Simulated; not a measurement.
SrBr2 (fluorite): gap against strain (uniaxial along x, other directions held)

SrBr2 (fluorite), relaxed with r2SCAN in a PAW code, then strained (uniaxial along x, other directions held; changes of length per length, axes as in the cell below) with the atoms relaxed again within the symmetry that is left. It is cubic, Fm-3m (No. 225); conventional cell a = 7.405 Å, 33.84 Å³ an atom. Sr has 8 Br at 3.21 Å; Br has 4 Sr at 3.21 Å. Simulation only: spin-unpolarised, and no claim that this is the phase found in nature.

```xyz
3
Lattice="0.0000 3.7026 3.7026 3.7026 0.0000 3.7026 3.7026 3.7026 0.0000" Properties=species:S:1:pos:R:3 pbc="T T T"
Sr    0.0000    0.0000    0.0000
Br    1.8513    1.8513    1.8513
Br    5.5538    5.5538    5.5538
```

Gaps are the least over each mesh (PBE 6×6×6, r2SCAN 6×6×6, HSE06 4×4×4 when unstrained) and the special points, which keep their unstrained names; stress is the change from the unstrained cell, compression positive.

| strain (%) | gap, PBE (eV) | gap, r2SCAN (eV) | gap, HSE06 (eV) | edges, HSE06 | stress along the strain, r2SCAN (GPa) | energy rise, r2SCAN (meV/atom) |
| --- | --- | --- | --- | --- | --- | --- |
| -4.0 | 4.081 | 4.711 | 5.202 | X → Γ | +2.90 | 11.7 |
| 0.0 | 4.193 | 4.844 | 5.319 | X → Γ | 0.00 | 0.0 |
| +5.55 | 3.855 | 4.488 | 4.967 | X → Γ | -3.01 | 18.6 |

Q: Estimate the row for a strain of -3.5 %.

A:

| strain (%) | gap, PBE (eV) | gap, r2SCAN (eV) | gap, HSE06 (eV) | edges, HSE06 | stress along the strain, r2SCAN (GPa) | energy rise, r2SCAN (meV/atom) |
| --- | --- | --- | --- | --- | --- | --- |
| -3.5 | 4.102 | 4.737 | 5.225 | X → Γ | +2.49 | 8.9 |

Between zero and the nearest strains the slope of the HSE06 gap against strain is +0.027 eV per percent for negative and -0.063 for positive strain; it falls either way, as happens when edge states split or other valleys take over.

The runs are scalar-relativistic, without spin-orbit coupling.

The meshes of the hybrids are coarse, so their gaps aren't converged to the digits shown.

Wall-clock times with 3 atoms in the input: PBE single point (4 runs), 0.77 to 1.3 s each; r2SCAN single point (4 runs), 1.9 to 3.1 s each; HSE06 single point (4 runs), 21 to 24 s each. They ran on 4 threads of Arm Neoverse V1 (where recorded). Launch command of the longest: `dft run input.yaml --threads 4 --pin off --max-ram 3686MiB --backend cpu --events-out ev --progress --plain --runs-dir out`. The times give a sense of scale, and aren't a controlled comparison. Some hosts were shared with other jobs. The program was a development build.
